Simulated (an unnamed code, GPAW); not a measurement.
# pyrazine between two Pd chains: relaxation, then transmission at several levels, part 2 of 3

How well does pyrazine between two Pd chains conduct once its atoms have relaxed, and how much do cheaper levels lose?

GPAW 26.7.0 and the unnamed code; unnamed-code plane waves; relaxation of the junction with the lead ends held; PAW set soft_1 (the session's first sound run).

So far. Step 2 (Relaxing the atoms): The relaxation lowered the energy of the cell by 0.762 eV.

## (3) Plane-wave reference (PBE)

A plane-wave run comes first: its basis does not favour the atoms, so it serves as the reference for the orbital bases.

This step: unnamed-code plane waves; Landauer transmission by layers, zero bias; PAW set soft_1 (unnamed code).

Input file input.yaml:

```yaml
crystal:
  lattice:
    - [10.6314709932, 0.0, 0.0]
    - [0.0, 9.0, 0.0]
    - [0.0, 0.0, 44.4156502857]
  atoms:
    - { symbol: Pd, position: [0.5, 0.5, 0.0281432331] }
    - { symbol: Pd, position: [0.5, 0.5, 0.0844296993] }
    - { symbol: Pd, position: [0.5, 0.5, 0.1407161656] }
    - { symbol: Pd, position: [0.5, 0.5, 0.1970026318] }
    - { symbol: Pd, position: [0.5, 0.5, 0.253289098] }
    - { symbol: Pd, position: [0.5, 0.5, 0.3095755643] }
    - { symbol: Pd, position: [0.445139519, 0.4956867756, 0.3649344068] }
    - { symbol: Pd, position: [0.5123867024, 0.5005930649, 0.4202377526] }
    - { symbol: "N", position: [0.5078706324, 0.5006253148, 0.4675887043] }
    - { symbol: H, position: [0.7038628453, 0.5025210729, 0.471948577] }
    - { symbol: H, position: [0.3121779998, 0.4987840673, 0.472001252] }
    - { symbol: C, position: [0.40075361, 0.499664736, 0.4843019735] }
    - { symbol: C, position: [0.6152408844, 0.5016780394, 0.4842447322] }
    - { symbol: C, position: [0.4009485685, 0.4996244163, 0.5155867793] }
    - { symbol: C, position: [0.6154321107, 0.5017401997, 0.5155042561] }
    - { symbol: H, position: [0.3125099465, 0.4988600561, 0.5279453398] }
    - { symbol: H, position: [0.7041809218, 0.5025754291, 0.527746458] }
    - { symbol: "N", position: [0.508255805, 0.5006805759, 0.5322281046] }
    - { symbol: Pd, position: [0.513085731, 0.500679783, 0.5795699987] }
    - { symbol: Pd, position: [0.4476839894, 0.4997712122, 0.6349649955] }
    - { symbol: Pd, position: [0.5, 0.5, 0.6904244357] }
    - { symbol: Pd, position: [0.5, 0.5, 0.746710902] }
    - { symbol: Pd, position: [0.5, 0.5, 0.8029973682] }
    - { symbol: Pd, position: [0.5, 0.5, 0.8592838344] }
    - { symbol: Pd, position: [0.5, 0.5, 0.9155703007] }
    - { symbol: Pd, position: [0.5, 0.5, 0.9718567669] }
kpoints:
  mp_grid: { grid: [1, 1, 2] }
hamiltonian:
  xc: pbe
  pseudopotentials: { kind: paw, paw: { folder: soft_1 } }
scf:
  occupations: { method: fermi_dirac, width: 0.1 }
output:
  transmission:
    leads: [[0, 1]]
    e_range: [-2, 2]
    de: 0.025
    kmesh: [1, 1]
    reduced_basis: true
  write_potential: true
  write_density: true
  volumetric_format: npy
```

Command:

```bash
$ dft run input.yaml --threads 4 --pin off --max-ram 8192MiB --backend cpu --events-out ev --progress --plain --runs-dir out
```

Numbers of over 12 decimals in the logs are rounded to 6 here.

The log of the run:

```text
[...]
Crystal: 26 atoms, lattice volume = 4249.833 Å³
Basis set: ecut = 420 eV, 83013 PW (Γ)
Bands: 191, of which v1, the nominal top of the filled ones, is band 159 counted from 1 (158 counted from 0)
Symmetry: 1 space group operations
[...]
k-points: 2
[...]
SCF iter   1: F=—  HF=-113391.215189 eV  |F-HF|=—  |Δ(HF+E_count)|=         —  Δρ=5.18e-2  dr2=2.81e2  ethr=3.10e-3  ⟨swp⟩=12.0  Hψ=2077  notcnv=0
[...]
SCF iter  16: F=-113362.368798 eV  HF=-113362.368798 eV  |F-HF|=3.03e-8  |Δ(HF+E_count)|=   3.46e-8  Δρ=7.11e-7  dr2=4.53e-8  ethr=3.14e-11  ⟨swp⟩=21.0  Hψ=1528  notcnv=0
SCF 1 converged in 16 iterations: F = -113362.368798 eV  dr2 = 4.53e-8
[...]
transmission: 56 of 336 steps passed
transmission: 112 of 336 steps passed
[...]
transmission: 336 of 336 steps passed
WARN: The output density's exchange-correlation potential varies sharply where the density is thin. Do not read a vacuum level from v_tot or v_xc, or from such a field of the output density. On a cell that repeats whose density bears no net charge and no dipole along the vacuum's axis use v_es (v_loc + v_h of the components); under efield.dipole_correction with no amplitude use v_es + v_field, which holds any externa [...]
SCF converged after 16 iterations
Free energy (F): -113362.368798 eV
[...]
Internal energy: -113360.721791 eV  (E = F + TS)
E sigma→0 (E₀):  -113361.545295 eV
Entropy (-TS):   -1.647007 eV (-63.346 meV/atom)
Fermi energy:    -3.515318 eV
[...]
--- Band table (eV) ---
  k-point 0: bands = [... 155 lower, -3.6254, -3.6121, -3.5977, -3.5354, -3.4860, -3.4641, -3.4307, -3.4091, ... 28 higher]
  k-point 1: bands = [... 155 lower, -3.6120, -3.5994, -3.5860, -3.5080, -3.5035, -3.4683, -3.4329, -3.4173, ... 28 higher]
--- Transmission ---
  basis      : 841 plane waves across, 56 finite elements along
  points     : 1, standing for a mesh of 1 x 1
  filling    : by the input's occupations and mesh, since the crystals that have channels conduct as metals do. If one of these is a semiconductor, that mesh has misplaced its level
  energies   : 161 from -2.000000 to 2.000000 eV about the Fermi level, 0.025000 eV apart; the leads are filled to 0.000000 eV, and channels, transmission and decay are at 0.000000 eV
  crystal 0  : Pd1, at the sites [0, 1], period 2.5000 Å, over 30.00 Å; its Hamiltonian steps by up to 2.2 meV
    offset         : up to 0.0000 Å between an atom of the period and one for which it stands
    filled         : 10.5 meV under the level at which it is neutral
    channels       : 4.000000e0 a spin
    conductance    : 3.2297e14 S/m² at 300 K; may be off by some 0.0 % by where its bands' edges are placed, 0.1 % from the distance to neutral
  junction   : crystal 0 to crystal 0, 0.70 to 42.61 Å
    transmission   : 2.251181e-1 a spin
    error estimate : 5.007070e-5 a spin from the reduction of the transverse basis, at the most 1.365739e-3 at -0.575000 eV
    conductance    : 1.8019e13 S/m² at 300 K (1.8019e13 on every other energy)
    error estimate : 0.0 % from the energy spacing and 0.0 % from band edges of the leads and from resonances (wavevectors taken as independent; lower de), 0.0 % from the reduction of the transverse basis, 3.1 % from the steps of its leads' Hamiltonians or their offsets (lay more layers), 7.3 % from the distance to neutral
    resistance     : 5.2399e-2 Ω µm² beyond half of each lead's own
```

Run time: 4.1 min. Hardware: 4 threads of Arm Neoverse V2, shared host; peak memory 7 GiB; 8.8 min of CPU time.

In the SCF lines HF is the Harris–Foulkes energy and dr2 the Hartree energy of the density residual, in eV; the loop may stop once dr2 is under the threshold and the program's other checks hold. Hψ counts applications of the Hamiltonian.

This step gave:

| Item | Value |
| --- | --- |
| free energy | -113362.3688 eV |
| lead level | 0 eV from the Fermi level |
| transmission at the Fermi level (one spin) | 0.2251 |
| open channels of the lead at the Fermi level (one spin) | 4 |
| step of the potential along the lead | 2.2 meV |
| offset of the lead | 0 Å |
| filling of the lead less its bulk value, in size | 10.5 meV |
| conductance | 0.2225 G₀ |

One spin. Table of transmission, zone mean by energy, zero at the Fermi level:

energy (eV), transmission, zone mean and a bar:
```
   -2.000       0.14 ####
   -1.800       0.27 ########
   -1.600       0.28 ########
   -1.400       0.34 ##########
   -1.325       0.35 ##########
   -1.200       0.31 #########
   -1.000       0.17 #####
   -0.800       0.57 #################
   -0.750       0.61 ##################
   -0.600       0.29 #########
   -0.525       1.00 ##############################
   -0.400       0.52 ################
   -0.200       0.44 #############
    0.000       0.23 #######
    0.200       0.00 
    0.400       0.00 
    0.600       0.00 
    0.800       0.00 
    1.000       0.00 
    1.200       0.00 
    1.400       0.00 
    1.600       0.00 
    1.800       0.01 
    2.000       0.01
```

One spin. The open channels, zone mean by energy, zero at the Fermi level:

energy (eV), open channels, zone mean and a bar from the least value:
```
   -2.000       3.00 ###############
   -1.900       3.00 ###############
   -1.800       3.00 ###############
   -1.700       3.00 ###############
   -1.600       3.00 ###############
   -1.500       3.00 ###############
   -1.400       3.00 ###############
   -1.300       3.00 ###############
   -1.200       3.00 ###############
   -1.100       5.00 ##############################
   -1.000       5.00 ##############################
   -0.900       5.00 ##############################
   -0.800       5.00 ##############################
   -0.700       5.00 ##############################
   -0.600       5.00 ##############################
   -0.500       4.00 ######################
   -0.400       4.00 ######################
   -0.300       4.00 ######################
   -0.200       4.00 ######################
   -0.100       4.00 ######################
    0.000       4.00 ######################
    0.100       4.00 ######################
    0.200       1.00 
    0.300       1.00 
    0.400       1.00 
    0.500       1.00 
    0.600       1.00 
    0.700       1.00 
    0.800       1.00 
    0.900       1.00 
    1.000       1.00 
    1.100       1.00 
    1.200       1.00 
    1.300       1.00 
    1.400       1.00 
    1.500       1.00 
    1.600       1.00 
    1.700       1.00 
    1.800       1.00 
    1.900       1.00 
    2.000       1.00
```

Crystal 0, spin -, k parallel (0, 0); distinct values, listed up to 1.5 1/Å. Im kz of the slowest decaying states against energy, zero at the Fermi level:

```csv
energy (eV),decay 1 (Å⁻¹),decay 2 (Å⁻¹),decay 3 (Å⁻¹),decay 4 (Å⁻¹)
-2.0000,0.728,0.818,0.819,1.33
-1.7500,0.666,0.702,0.703,1.30
-1.5000,0.542,0.542,0.596,1.28
-1.2500,0.242,0.243,0.515,1.25
-1.0000,0.419,1.23,1.26,1.26
-0.7500,0.291,1.20,1.23,1.23
-0.5000,0.266,0.266,1.18,1.21
-0.2500,0.519,1.15,1.18,1.18
0.0000,0.656,1.12,1.15,1.16
0.2500,0.118,0.118,0.143,0.751
0.5000,0.205,0.205,0.266,0.825
0.7500,0.255,0.255,0.348,0.884
1.0000,0.288,0.289,0.411,0.932
1.2500,0.310,0.311,0.464,0.974
1.5000,0.323,0.324,0.509,0.955
1.7500,0.328,0.330,0.548,0.923
2.0000,0.325,0.327,0.582,0.886
```

Crystal 0, spin -, k parallel (0, 0). The Re kz of states that move upwards by energy, zero at the Fermi level:

```csv
energy (eV),channel 1 (Å⁻¹),channel 2 (Å⁻¹),channel 3 (Å⁻¹),channel 4 (Å⁻¹),channel 5 (Å⁻¹)
-2.000,-0.781,-0.780,0.603,-,-
-1.800,-0.711,-0.710,0.637,-,-
-1.600,-0.646,-0.646,0.672,-,-
-1.400,-0.586,-0.585,0.707,-,-
-1.200,-0.527,-0.527,0.744,-,-
-1.000,-0.470,-0.470,0.486,0.486,0.783
-0.800,-0.413,-0.413,0.750,0.750,0.826
-0.600,-0.355,-0.354,0.873,1.10,1.10
-0.400,-0.294,-0.293,0.203,0.927,-
-0.200,-0.226,-0.225,0.335,0.993,-
0.000,-0.141,-0.140,0.425,1.08,-
0.200,0.497,-,-,-,-
0.400,0.557,-,-,-,-
0.600,0.609,-,-,-,-
0.800,0.655,-,-,-,-
1.000,0.695,-,-,-,-
1.200,0.732,-,-,-,-
1.400,0.765,-,-,-,-
1.600,0.796,-,-,-,-
1.800,0.825,-,-,-,-
2.000,0.853,-,-,-,-
```

The electrostatic potential energy of an electron (with the applied field's), less the Fermi level, planar mean oscillates, so the rows of the table below give means over windows of 2.52 Å about each position, cut where the curve ends. Its first 14 maxima inside the range that stand out by 2 % of the span (Å: eV): 2.5: 5.08, 5.0: 5.07, 7.6: 5.06, 9.9: 5.04, 12.4: 4.99, 15.0: 4.91, 17.3: 4.64, 19.8: 4.17, 22.2: 3.29, 24.6: 4.17, 27.1: 4.64, 29.5: 4.91, 32.0: 4.99, 34.5: 5.04. Its first 14 minima: 1.2: 3.67, 3.7: 3.66, 6.2: 3.65, 8.7: 3.64, 11.3: 3.59, 13.8: 3.55, 16.3: 3.41, 18.7: 3.08, 21.3: 1.98, 23.1: 1.98, 25.8: 3.08, 28.1: 3.41, 30.6: 3.56, 33.2: 3.59.

Table of electrostatic potential energy of an electron (with the applied field's), less the Fermi level, planar mean by z; means over each step:

```csv
z (Å),"electrostatic potential energy of an electron (with the applied field's), less the Fermi level, planar mean (eV)"
1.26,4.42
3.78,4.42
6.30,4.41
8.82,4.40
11.34,4.36
13.86,4.31
16.38,4.14
18.90,3.75
21.42,2.71
23.94,3.14
26.46,3.92
28.98,4.21
31.50,4.32
34.02,4.37
36.54,4.40
39.06,4.41
41.58,4.41
44.10,4.20
```

The valence density, planar mean oscillates, so the rows of the table below give means over windows of 2.52 Å about each position, cut where the curve ends. Its first 14 maxima inside the range that stand out by 2 % of the span (Å: e/Å³): 1.2: 0.181, 3.7: 0.182, 6.2: 0.183, 8.7: 0.183, 11.3: 0.183, 13.8: 0.183, 16.1: 0.180, 18.7: 0.183, 21.0: 0.106, 23.2: 0.107, 25.8: 0.183, 28.1: 0.180, 30.6: 0.183, 33.2: 0.183. Its first 14 minima: 2.5: 0.0126, 5.0: 0.0126, 7.6: 0.0127, 10.1: 0.0128, 12.4: 0.0127, 15.0: 0.0133, 17.5: 0.0128, 19.8: 0.0148, 22.2: 0.0552, 24.6: 0.0147, 26.9: 0.0127, 29.5: 0.0133, 32.0: 0.0127, 34.3: 0.0128.

The valence density, planar mean by z; means over each step:

```csv
z (Å),"valence density, planar mean (e/Å³)"
1.26,0.0748
3.78,0.0748
6.30,0.0747
8.82,0.0748
11.34,0.0747
13.86,0.0750
16.38,0.0752
18.90,0.0760
21.42,0.0709
23.94,0.0580
26.46,0.0769
28.98,0.0770
31.50,0.0755
34.02,0.0755
36.54,0.0756
39.06,0.0756
41.58,0.0757
44.10,0.101
```

The largest of the program's own error estimates on the conductance is 7.3 %. T at the Fermi level is 0.225 of 4 open channels a spin.

## (4) Double-zeta polarised basis

The script solves lead and junction separately, takes H and S in the orbital basis, and joins semi-infinite leads through their self-energies; the dzp basis is the working standard.

This step: GPAW LCAO, PAW setups; Landauer transmission from Green's functions with principal layers (ASE), zero bias (GPAW 26.7.0).

Input file run.py:

```python
import json
import numpy as np
from ase import Atoms
from ase.transport.calculators import TransportCalculator
from gpaw import GPAW, FermiDirac
from gpaw.lcao.tools import get_lcao_hamiltonian
from scipy.linalg import eigh

# The junction with lead layers at both ends, along the third cell vector
device = Atoms(
    ['Pd', 'Pd', 'Pd', 'Pd', 'Pd', 'Pd', 'Pd', 'Pd', 'N', 'H', 'H', 'C', 'C', 'C', 'C', 'H', 'H', 'N', 'Pd', 'Pd', 'Pd', 'Pd', 'Pd', 'Pd', 'Pd', 'Pd'],
    positions=[
        [5.31574, 4.50000, 1.25000],
        [5.31574, 4.50000, 3.75000],
        [5.31574, 4.50000, 6.25000],
        [5.31574, 4.50000, 8.75000],
        [5.31574, 4.50000, 11.25000],
        [5.31574, 4.50000, 13.75000],
        [4.73249, 4.46118, 16.20880],
        [5.44742, 4.50534, 18.66513],
        [5.39941, 4.50563, 20.76826],
        [7.48310, 4.52269, 20.96190],
        [3.31891, 4.48906, 20.96424],
        [4.26060, 4.49698, 21.51059],
        [6.54092, 4.51510, 21.50804],
        [4.26267, 4.49662, 22.90012],
        [6.54295, 4.51566, 22.89646],
        [3.32244, 4.48974, 23.44904],
        [7.48648, 4.52318, 23.44020],
        [5.40351, 4.50613, 23.63926],
        [5.45486, 4.50612, 25.74198],
        [4.75954, 4.49794, 28.20238],
        [5.31574, 4.50000, 30.66565],
        [5.31574, 4.50000, 33.16565],
        [5.31574, 4.50000, 35.66565],
        [5.31574, 4.50000, 38.16565],
        [5.31574, 4.50000, 40.66565],
        [5.31574, 4.50000, 43.16565]],
    cell=[[10.63147, 0.0, 0.0], [0.0, 9.0, 0.0], [0.0, 0.0, 44.41565]],
    pbc=True)

# One principal layer of the lead: the first 5 atoms of the device
lead = Atoms(
    ['Pd', 'Pd', 'Pd', 'Pd', 'Pd'],
    positions=[
        [5.31574, 4.50000, 1.25000],
        [5.31574, 4.50000, 3.75000],
        [5.31574, 4.50000, 6.25000],
        [5.31574, 4.50000, 8.75000],
        [5.31574, 4.50000, 11.25000]],
    cell=[[10.63147, 0.0, 0.0], [0.0, 9.0, 0.0], [0.0, 0.0, 12.5]],
    pbc=True)

settings = dict(mode='lcao', basis='dzp', xc='PBE', h=0.18,
                occupations=FermiDirac(0.1), maxiter=250,
                mixer=dict(beta=0.1, nmaxold=8, weight=100.0),
                convergence=dict(density=0.0001))
energies = np.arange(-2, 2 + 1e-9, 0.025)
eta = 0.0001
n1, n2 = 1, 1
# k and -k transmit alike, so half of the mesh across the current serves
mesh = [(i, j) for i in range(n1) for j in range(n2) if (i, j) <= (-i % n1, -j % n2)]
weights = np.array([1 if (i, j) == (-i % n1, -j % n2) else 2 for i, j in mesh]) / (n1 * n2)

# [... helper functions left out ...]
fermi_lead = ground_state(lead, (1, 1, 9), 'lead.txt')
fermi_device = ground_state(device, (1, 1, 2), 'device.txt')
# [... loop over the mesh left out, but for ...]
        # Shift the lead onto the potential of the device's first layer
        shift = ((H[:, 0, 0] - H0[:, 0, 0]) / S0[0, 0]).real.mean()
# [...]
kT = 8.617333e-5 * 300
bias = [0.1, 0.2, 0.5, 1.0, 1.5, 2.0]
# [... integrals and printing left out ...]
```

Command:

```bash
$ OMP_NUM_THREADS=1 OPENBLAS_NUM_THREADS=1 python run.py
```

The log of the run:

```text
basis functions: device 530, principal layer 135
Fermi level: lead -4.1775 eV, device -3.8811 eV; lead shifted by -0.0009 eV
largest coupling past the next layer 1.07e-04 eV, largest misfit of the first layer 0.069 eV
  E-E_F (eV)   T (one spin)  [channel counts left out]
    -2.000    1.1395e-01
    -1.975    1.3567e-01
    -1.950    1.5840e-01
    -1.925    1.8076e-01
    -1.900    1.9958e-01
    -1.875    2.1762e-01
    -1.850    2.3133e-01
    -1.825    2.4146e-01
    -1.800    2.4845e-01
    -1.775    2.5299e-01
    -1.750    2.5578e-01
    -1.725    2.5750e-01
    -1.700    2.5873e-01
    -1.675    2.5995e-01
    -1.650    2.6147e-01
    -1.625    2.6377e-01
[...]
1.825    5.8242e-03
     1.850    6.1126e-03
     1.875    6.4166e-03
     1.900    6.7371e-03
     1.925    7.0785e-03
     1.950    7.4295e-03
     1.975    7.8058e-03
     2.000    8.2026e-03
conductance at 300 K: 0.20096 G0 a cell; thermopower 56.76 uV/K
current from the zero-bias T(E) at 0.1 V: 1.5557 uA
current from the zero-bias T(E) at 0.2 V: 3.1049 uA
current from the zero-bias T(E) at 0.5 V: 8.0735 uA
current from the zero-bias T(E) at 1.0 V: 19.506 uA
current from the zero-bias T(E) at 1.5 V: 31.343 uA
current from the zero-bias T(E) at 2.0 V: 36.794 uA
```

This step gave:

```
conductance                                    : 0.2010 G₀
largest coupling past the next principal layer : 1.07e-4 eV
largest misfit of the first principal layer    : 0.06856 eV
shift that aligns the lead                     : -8.85e-4 eV
basis functions of the junction                : 530
basis functions of a principal layer           : 135
transmission at the Fermi level (one spin)     : 0.2020
```

One spin. Transmission, zone mean against energy, zero at the Fermi level:

```csv
energy (eV),"transmission, zone mean"
-2.000,0.114
-1.800,0.248
-1.600,0.267
-1.400,0.321
-1.250,0.355
-1.200,0.351
-1.000,0.285
-0.800,0.297
-0.650,0.748
-0.600,0.634
-0.450,1.00
-0.400,0.578
-0.200,0.441
0.000,0.202
0.200,2.9e-4
0.400,1.4e-4
0.600,4.3e-4
0.800,7.5e-4
1.000,0.00118
1.200,0.00177
1.400,0.00260
1.600,0.00379
1.800,0.00555
2.000,0.00820
```

Not self-consistent under bias; the bias window is split evenly. Table of current through one cell, from the zero-bias transmission by bias:

```csv
bias (V),"current through one cell, from the zero-bias transmission (μA)"
0.100,1.56
0.200,3.10
0.500,8.07
1.000,19.5
1.500,31.3
2.000,36.8
```

The transmission of the three most open eigenchannels by energy, zero at the Fermi level:

```csv
energy (eV),channel 1,channel 2,channel 3
-2.000,0.0776,0.0363,8.7e-5
-1.800,0.199,0.0491,4.0e-4
-1.600,0.222,0.0432,0.00128
-1.400,0.284,0.0341,0.00292
-1.200,0.319,0.0283,0.00459
-1.000,0.258,0.0226,0.00412
-0.800,0.259,0.0287,0.00676
-0.600,0.533,0.0701,0.0211
-0.400,0.501,0.0752,9.9e-4
-0.200,0.283,0.155,0.00177
0.000,0.120,0.0787,0.00170
0.200,2.9e-4,5.7e-9,4.5e-12
0.400,1.4e-4,6.1e-9,0
0.600,4.3e-4,6.2e-9,0
0.800,7.5e-4,6.3e-9,0
1.000,0.00118,6.5e-9,0
1.200,0.00177,6.7e-9,0
1.400,0.00260,6.8e-9,0
1.600,0.00379,6.9e-9,0
1.800,0.00555,7.0e-9,0
2.000,0.00820,7.0e-9,0
```

At the Fermi level T is 0.202 against 0.225 in plane waves. Couplings past the next layer reach 1.1e-4 eV, small enough to drop; the matrix elements of the cell's first layer differ from the bulk lead's by up to 0.069 eV. That layer keeps its own values in the calculation, and only beyond it is the lead taken as perfect. The Fermi levels of lead and junction count from different zeros of potential, one for each periodic cell; with both set to zero, the small remaining shift is what aligns them. By hand: G = 0.2010 × 77.48 μS = 15.6 μS, a resistance of 64.2 kΩ; at 0.1 V a linear junction would pass 1.56 μA, and the integral over the bias window gives 1.56 μA.

(Continued in part 3 of 3.)

[Logs are printed without paths, hosts, clocks, repeated set-up lines and the standing remarks that a program may print on its own settings, such as how far it seeks lower states.]

[Hosts, paths, dates, database ids (printed as entryN), source tags and the programs' standing remarks are cut or masked in the printed files.]
